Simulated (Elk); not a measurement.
A metal with nuclear charge 38.69 (Sr–Y)

In a virtual crystal each site holds one averaged atom with a fractional nuclear charge, a model of a random alloy or of doping without local disorder.

Elk 11.2.3 (with local patches), all-electron APW+lo, PBEsol, scalar-relativistic bands, R·Kmax = 7.5, lmax = 8, energies extrapolated to zero smearing, Fermi–Dirac smearing of 0.054 eV, spheres of 2.60 bohr, meshes bcc 13×13×13, fcc 13×13×13, hcp 12×12×7; all structures at 35.02 Å³/atom, hcp at c/a = 1.62. For eight real non-magnetic metals such differences agreed with a second LAPW code within 2 meV/atom on the same meshes, but the meshes themselves leave up to 10 meV/atom. N(EF) comes from the interpolated density of states. The volume was set, not relaxed.

**Question.** Which structure is lowest at this volume?

**Answer.** hcp, 22 meV/atom below fcc:

```
structure  E − E(bcc, no spin) (meV/atom)  N(EF), interpolated DOS (states/eV/atom)
      bcc                             0.0                                      2.03
      fcc                           -38.4                                      1.80
      hcp                           -60.8                                      1.95
```

Run times: 3 timed runs behind this took 16 to 39 s of wall time each, on one thread of Arm Neoverse N1. Launch command: `OMP_NUM_THREADS=1 elk`. The hosts were shared with other jobs.
